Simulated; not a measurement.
The calculation used an electronic-structure code, DFT PBE, scalar-relativistic, plane waves, PAW. Each cell gets a short relaxation within its symmetry: 420 eV, a coarse mesh through Γ, smearing of 0.2 eV, at most 16 steps to 0.08 eV/Å and 0.8 GPa. Magnetic atoms start with parallel moments. Energies are free energies per atom, good to about 0.1 eV/atom between metallic cells, end volumes are rough, and groups of ends are read at 0.1 Å.

Four unrelaxed guesses for MnAs:

A.

```cif
data_structure
_symmetry_space_group_name_H-M 'Cmcm'
_symmetry_Int_Tables_number 63
_cell_length_a 3.5794
_cell_length_b 6.0750
_cell_length_c 5.4777
_cell_angle_alpha 90.000
_cell_angle_beta 90.000
_cell_angle_gamma 90.000
_cell_volume 119.11
loop_
_atom_site_label
_atom_site_type_symbol
_atom_site_symmetry_multiplicity
_atom_site_Wyckoff_symbol
_atom_site_fract_x
_atom_site_fract_y
_atom_site_fract_z
_atom_site_occupancy
Mn1 Mn 4 a 0.00000 0.00000 0.00000 1
As1 As 4 c 0.50000 0.85000 0.25000 1
```

B.

```cif
data_structure
_symmetry_space_group_name_H-M 'C2/m'
_symmetry_Int_Tables_number 12
_cell_length_a 4.4590
_cell_length_b 3.5127
_cell_length_c 4.9356
_cell_angle_alpha 90.000
_cell_angle_beta 91.978
_cell_angle_gamma 90.000
_cell_volume 77.26
loop_
_atom_site_label
_atom_site_type_symbol
_atom_site_symmetry_multiplicity
_atom_site_Wyckoff_symbol
_atom_site_fract_x
_atom_site_fract_y
_atom_site_fract_z
_atom_site_occupancy
Mn1 Mn 2 b 0.50000 0.00000 0.00000 1
As1 As 2 c 0.00000 0.00000 0.50000 1
```

C.

```cif
data_structure
_symmetry_space_group_name_H-M 'P6/mmm'
_symmetry_Int_Tables_number 191
_cell_length_a 3.6723
_cell_length_b 3.6723
_cell_length_c 3.8021
_cell_angle_alpha 90.000
_cell_angle_beta 90.000
_cell_angle_gamma 120.000
_cell_volume 44.40
loop_
_atom_site_label
_atom_site_type_symbol
_atom_site_symmetry_multiplicity
_atom_site_Wyckoff_symbol
_atom_site_fract_x
_atom_site_fract_y
_atom_site_fract_z
_atom_site_occupancy
Mn1 Mn 1 a 0.00000 0.00000 0.00000 1
As1 As 1 b 0.00000 0.00000 0.50000 1
```

D.

```cif
data_structure
_symmetry_space_group_name_H-M 'Cmmm'
_symmetry_Int_Tables_number 65
_cell_length_a 4.8898
_cell_length_b 6.3549
_cell_length_c 4.8086
_cell_angle_alpha 90.000
_cell_angle_beta 90.000
_cell_angle_gamma 90.000
_cell_volume 149.42
loop_
_atom_site_label
_atom_site_type_symbol
_atom_site_symmetry_multiplicity
_atom_site_Wyckoff_symbol
_atom_site_fract_x
_atom_site_fract_y
_atom_site_fract_z
_atom_site_occupancy
Mn1 Mn 4 j 0.50000 0.70993 0.50000 1
As1 As 2 c 0.50000 0.00000 0.50000 1
As2 As 2 b 0.50000 0.00000 0.00000 1
```

Problem. One of them relaxes into the lowest structure of the screen. Which, and where do the others end?

Solution. A: its symmetry rises from Cmcm to P6_3/mmc. Mn has 6 As at 2.52 Å and 2 Mn at 2.75 Å; As is surrounded by 6 Mn at 2.52 Å.

```csv
guess,start group,E start (eV/atom),end group,E end (eV/atom),V start (Å³/atom),V end (Å³/atom)
A,Cmcm,0.04,P6_3/mmc,0.00,14.9,16.0
B,C2/m,0.72,Cmmm,0.31,19.3,15.7
C,P6/mmm,2.80,P6/mmm,0.80,22.2,17.2
D,Cmmm,2.31,P6/mmm,0.98,18.7,21.7
```

Energies count from the lowest end of the screen.

Other magnetic orders may lie lower. Some types were kept out of the candidates beforehand, so the set may lack a known form.

Time and hardware: 4 of the runs behind this (PBE cell relaxation; inputs of 2 to 4 atoms) took 21 to 52 s of wall time each, on one thread of AMD EPYC 9R45 (Zen 5). Launch command: `dft run input.yaml --threads 1 --pin off --max-ram 2560MiB --backend cpu --events-out ev --progress --plain --runs-dir out`. The hosts were shared with other jobs. The program was a development build.
